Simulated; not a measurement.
## Sb started on an O site in spinel MgGa2O4, 56 atoms, charge −1

Theory: DFT, PBEsol, PAW, plane waves.

Command:

```sh
dft run in.yaml --threads 8 --pin off --max-ram 118750MiB --runs-dir r --events-out ev --progress --plain --backend cuda --devices 0, --max-vram 170GiB
```

The input less its lattice and atoms:

```yaml
crystal:
  symmetry: { detect: false }
kpoints:
  mp_grid: { grid: [1, 1, 1], shift: [0.25, 0.25, 0.25] }
hamiltonian:
  xc: pbesol
total_charge: -1
scf:
  occupations: { method: fermi_dirac, width: 0.01 }
relax:
  f_tol: 0.03
  max_steps: 80
  escape_saddle: false
  adjacent_minimum: "off"
output:
  forces: true
  eigenvalues: true
  populations: true
  charged_corrections: { epsilon: 9.5 }
```

Start:

```
Mg Ga O Sb
1.0
     8.35997    0.00000    0.00000
     0.00000    8.35997    0.00000
     0.00000    0.00000    8.35997
Mg Ga O Sb
8 16 31 1
Direct
  0.87378 0.37168 0.37536
  0.37393 0.87286 0.37202
  0.37486 0.37652 0.88069
  0.12349 0.12380 0.12866
  0.87500 0.87657 0.87992
  0.62207 0.62440 0.12811
  0.62826 0.12289 0.62986
  0.12488 0.62654 0.62405
  0.50370 0.99867 0.99962
  0.74835 0.24948 0.00195
  0.74866 0.99899 0.25187
  0.99740 0.49999 0.99820
  0.24710 0.74895 0.00233
  0.99708 0.99837 0.49979
  0.49586 0.50109 0.50523
  0.24939 0.25264 0.50133
  0.25192 0.49693 0.25228
  0.49987 0.25289 0.24727
  0.74741 0.75402 0.49879
  0.24701 0.99925 0.74927
  0.75566 0.49951 0.74946
  0.00157 0.74888 0.25270
  0.00256 0.24390 0.75135
  0.49744 0.75064 0.74673
  0.50967 0.01520 0.24048
  0.74149 0.23847 0.23756
  0.51219 0.23702 0.01123
  0.73591 0.01284 0.01181
  0.00983 0.51417 0.24116
  0.23595 0.73672 0.23658
  0.00814 0.74023 0.01022
  0.24004 0.50983 0.01217
  0.00640 0.01348 0.73931
  0.24066 0.24028 0.73680
  0.01410 0.24028 0.51048
  0.24168 0.00610 0.50972
  0.26274 0.25960 0.26172
  0.48758 0.26361 0.49146
  0.26296 0.48396 0.49217
  0.51274 0.50885 0.73937
  0.73191 0.74003 0.73406
  0.51018 0.73735 0.51335
  0.73796 0.51452 0.50941
  0.76213 0.76398 0.26063
  0.99021 0.98930 0.25928
  0.98788 0.76239 0.48587
  0.75954 0.99077 0.48915
  0.76038 0.26014 0.75846
  0.98949 0.48944 0.75881
  0.99299 0.25900 0.99232
  0.75784 0.49065 0.98890
  0.25666 0.75879 0.76007
  0.48861 0.98867 0.75713
  0.49089 0.76070 0.98725
  0.25937 0.98949 0.98575
  0.48768 0.49267 0.26083
```

Steps:

| step | energy less the first (eV) | largest force component (eV/Å) |
| --- | --- | --- |
| start | 0.000 | 14.160 |
| 1 | -6.399 | 5.886 |
| 2 | -9.702 | 3.510 |
| 3 | -11.137 | 2.062 |
| 4 | -11.795 | 1.199 |
| 5 | -12.127 | 0.517 |
| 6 | -12.253 | 0.157 |
| 7 | -12.263 | 0.143 |
| 8 | -12.266 | 0.084 |
| 9 | -12.266 | 0.039 |
| 10 | -12.267 | 0.016 |

A structure on the way, about -9.70 eV from the start:

```xyz
56
Lattice="8.3600 0.0000 0.0000 0.0000 8.3600 0.0000 0.0000 0.0000 8.3600" Properties=species:S:1:pos:R:3 pbc="T T T"
Mg    7.2773    3.1153    3.1434
Mg    3.1240    7.2707    3.1298
Mg    3.1276    3.1390    7.3734
Mg    1.0240    1.0283    1.0558
Mg    7.3419    7.3509    7.2983
Mg    5.4303    5.4423    0.8331
Mg    5.2369    1.0289    5.2546
Mg    1.0309    5.2344    5.2346
Ga    4.1846    8.3568    8.3257
Ga    6.2639    2.0601    0.0051
Ga    6.2925    8.3594    2.1050
Ga    8.3522    4.1727    8.3232
Ga    2.0440    6.2731    0.0048
Ga    0.0021    0.0045    4.1717
Ga    4.1413    4.1625    4.3594
Ga    2.0844    2.0946    4.1936
Ga    1.9282    4.1505    2.1162
Ga    4.1522    1.9308    2.1015
Ga    6.2595    6.2846    4.2083
Ga    2.0877    0.0070    6.2580
Ga    6.3184    4.1698    6.2617
Ga    0.0013    6.2926    2.1105
Ga    0.0176    2.0747    6.2678
Ga    4.1621    6.3019    6.2598
O     4.2729    0.0387    1.9974
O     6.2437    1.9200    1.9758
O     4.2871    1.9171    0.0429
O     6.1674    0.0568    0.0875
O     0.0249    4.2937    2.0033
O     1.9109    6.2303    1.9685
O     0.0322    6.1856    0.0842
O     1.9178    4.2864    0.0400
O     0.0859    0.1142    6.1662
O     1.9990    1.9998    6.1839
O     0.0929    1.9983    4.2732
O     2.0010    0.0601    4.2722
O     2.1332    2.1266    2.2098
O     4.0593    2.1405    4.1509
O     2.1391    4.0526    4.1514
O     4.2829    4.2711    6.2468
O     6.1582    6.1909    6.2035
O     4.2804    6.2215    4.3512
O     6.2315    4.3008    4.3414
O     6.4136    6.4251    2.2081
O     8.2812    8.2801    2.1895
O     8.2630    6.3798    4.0962
O     6.3686    8.2753    4.1067
O     6.3728    2.1615    6.3565
O     8.2805    4.0771    6.3432
O     8.2761    2.1588    8.2680
O     6.4038    4.0660    8.2129
O     2.1461    6.3669    6.3619
O     4.0737    8.2792    6.3376
O     4.0635    6.4158    8.2076
O     2.1549    8.2709    8.2442
Sb    4.1908    4.1955    2.0881
```

End:

```xyz
56
Lattice="8.3600 0.0000 0.0000 0.0000 8.3600 0.0000 0.0000 0.0000 8.3600" Properties=species:S:1:pos:R:3 pbc="T T T"
Mg    7.2536    3.1360    3.1330
Mg    3.1321    7.2571    3.1330
Mg    3.1330    3.1367    7.3765
Mg    0.9965    1.0003    1.0573
Mg    7.4170    7.4208    7.2107
Mg    5.9043    5.9083    0.3529
Mg    5.2116    0.9993    5.2703
Mg    0.9955    5.2152    5.2704
Ga    4.1322    8.3561    8.3370
Ga    6.2551    2.0493    0.0129
Ga    6.2903    8.3516    2.1325
Ga    8.3523    4.1359    8.3372
Ga    2.0456    6.2589    0.0128
Ga    0.0024    0.0062    4.1706
Ga    4.1042    4.1077    4.3119
Ga    2.0452    2.0490    4.2188
Ga    1.9648    4.1184    2.1586
Ga    4.1143    1.9679    2.1590
Ga    6.2515    6.2552    4.2195
Ga    2.0969    0.0073    6.2636
Ga    6.2917    4.1358    6.2778
Ga    8.3481    6.2939    2.1326
Ga    0.0034    2.1008    6.2635
Ga    4.1320    6.2956    6.2777
O     4.2640    0.0628    2.0039
O     6.2964    1.8706    1.9584
O     4.3047    1.8790    8.3400
O     6.1610    8.2614    0.1032
O     0.0594    4.2676    2.0038
O     1.8672    6.2997    1.9583
O     8.2576    6.1649    0.1033
O     1.8752    4.3086    8.3397
O     0.1310    0.1350    6.1339
O     1.9853    1.9892    6.2164
O     0.0486    1.9881    4.2819
O     1.9841    0.0523    4.2819
O     2.0737    2.0772    2.2493
O     4.0155    2.0729    4.2007
O     2.0694    4.0196    4.2004
O     4.2636    4.2673    6.2129
O     6.1607    6.1646    6.3717
O     4.3028    6.2947    4.3960
O     6.2911    4.3067    4.3964
O     6.4189    6.4225    2.2279
O     8.2675    8.2711    2.2256
O     8.2461    6.3718    4.1480
O     6.3681    8.2497    4.1480
O     6.3694    2.1209    6.3807
O     8.2674    4.0513    6.3616
O     8.2497    2.1215    8.2575
O     6.4251    4.0367    8.2054
O     2.1172    6.3733    6.3806
O     4.0476    8.2713    6.3616
O     4.0327    6.4291    8.2052
O     2.1177    8.2535    8.2576
Sb    4.4014    4.4041    1.8831
```

The run converged.

Time: 7.1 s of wall time on one NVIDIA GB200 with 8 processor threads, on a host shared with other runs; peak host memory 1.9 GiB.

(1) How much energy did the relaxation gain, and which atom moved most?

The one k point has no symmetry partners, which can distort the end along one axis.

## Answers

(1) 12.27 eV in 10 steps, from a start with small random displacements; atom 6 (Mg) moved 1.22 Å, the median atom 0.07 Å (drift of the whole cell removed).
